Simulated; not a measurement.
**SeO2: a single-point run**

The task is a single point on SeO2 that gives the gradients at the nuclei.

Computed with an electronic-structure code (DFT, PBE, plane-wave PAW, default files, scalar-relativistic (as first typed), unless a step's input says otherwise).

## 1. The structure to begin with

The structure is orthorhombic, space group Pmc2_1 (No. 26). Conventional cell: a = 5.071 Å, b = 4.483 Å, c = 14.967 Å, α = 90.00°, β = 90.00°, γ = 90.00°. Se (site symmetry m) is surrounded by 3 O at 1.64 to 1.83 Å. Around Se (site symmetry m) lie 3 O at 1.64 to 1.82 Å. Se (site symmetry m) has 3 O at 1.65 to 1.82 Å as nearest neighbours. Around O (site symmetry m) lie 1 Se at 1.64 Å. O (site symmetry 1) has 2 Se at 1.82 Å as nearest neighbours. Around O (site symmetry m) lie 1 Se at 1.65 Å. Only part of the 10 independent sites is listed.

As a file:

```
CELL_PARAMETERS angstrom
5.07100 0.00000 0.00000
0.00000 4.48320 0.00000
0.00000 0.00000 14.96720
ATOMIC_POSITIONS crystal
Se 0.50000 0.03920 0.00358
Se 0.50000 0.96080 0.50358
Se 0.50000 0.51083 0.25155
Se 0.50000 0.48917 0.75155
Se 0.00000 0.09821 0.69062
Se 0.00000 0.90179 0.19062
Se 0.00000 0.34153 0.43868
Se 0.00000 0.65847 0.93868
O 0.50000 0.59987 0.48533
O 0.50000 0.40013 0.98533
O 0.24994 0.61824 0.17048
O 0.75006 0.38176 0.67048
O 0.75006 0.61824 0.17048
O 0.24994 0.38176 0.67048
O 0.00000 0.47482 0.33617
O 0.00000 0.52518 0.83617
O 0.00000 0.03904 0.08864
O 0.00000 0.96096 0.58864
O 0.25100 0.05811 0.42022
O 0.74900 0.94189 0.92022
O 0.74900 0.05811 0.42022
O 0.25100 0.94189 0.92022
O 0.50000 0.15317 0.22753
O 0.50000 0.84683 0.72753
```

## 2. The calculation

Contents of input.yaml:

```yaml
crystal:
  lattice:
    - [5.071, 0.0, 0.0]
    - [0.0, 4.4832, 0.0]
    - [0.0, 0.0, 14.9672]
  atoms:
    - { symbol: Se, position: [0.5, 0.0392011763, 0.0035816732] }
    - { symbol: Se, position: [0.5, 0.9607988237, 0.5035816732] }
    - { symbol: Se, position: [0.5, 0.5108277739, 0.2515521891] }
    - { symbol: Se, position: [0.5, 0.4891722261, 0.7515521891] }
    - { symbol: Se, position: [0.0, 0.0982111202, 0.690615579] }
    - { symbol: Se, position: [0.0, 0.9017888798, 0.190615579] }
    - { symbol: Se, position: [0.0, 0.3415270156, 0.4386848929] }
    - { symbol: Se, position: [0.0, 0.6584729844, 0.9386848929] }
    - { symbol: O, position: [0.5, 0.5998699311, 0.4853291691] }
    - { symbol: O, position: [0.5, 0.4001300689, 0.9853291691] }
    - { symbol: O, position: [0.2499375936, 0.6182389697, 0.1704789304] }
    - { symbol: O, position: [0.7500624064, 0.3817610303, 0.6704789304] }
    - { symbol: O, position: [0.7500624064, 0.6182389697, 0.1704789304] }
    - { symbol: O, position: [0.2499375936, 0.3817610303, 0.6704789304] }
    - { symbol: O, position: [0.0, 0.4748169541, 0.3361717874] }
    - { symbol: O, position: [0.0, 0.5251830459, 0.8361717874] }
    - { symbol: O, position: [0.0, 0.0390435546, 0.0886374667] }
    - { symbol: O, position: [0.0, 0.9609564454, 0.5886374667] }
    - { symbol: O, position: [0.2509957934, 0.0581108284, 0.4202195514] }
    - { symbol: O, position: [0.7490042066, 0.9418891716, 0.9202195514] }
    - { symbol: O, position: [0.7490042066, 0.0581108284, 0.4202195514] }
    - { symbol: O, position: [0.2509957934, 0.9418891716, 0.9202195514] }
    - { symbol: O, position: [0.5, 0.153166727, 0.2275302791] }
    - { symbol: O, position: [0.5, 0.846833273, 0.7275302791] }
kpoints:
  mp_grid: { grid: [5, 5, 2] }
scf:
  occupations: { method: fixed }
  max_iter: 50
hamiltonian:
  xc: pbe
  pseudopotentials: { kind: paw }
output:
  forces: true
  stress: true
  populations: true
  efg: { quadrupole_moments_barn: { O: -0.02558 }, contact_densities: true }
```

The run is started by

```console
$ dft run input.yaml --threads 1 --pin off --max-ram 3072MiB --backend cpu --events-out ev --progress --plain --runs-dir out
```

What happens when this is run?

The program finished normally. Convergence says nothing about whether the input makes sense.

Fixed occupations are right only where a gap separates filled from empty bands at every k-point. This system has one (3.64 eV on the mesh), so they are sound here.

The occupations need no remedy; a run with other occupations serves as a check.

Time and hardware: of two timed runs behind this (inputs of 24 atoms), the shorter took 2.5 min of wall time and the longer 2.6 min, on one thread of Arm Neoverse V2. The hosts were shared, and the program was a development build.
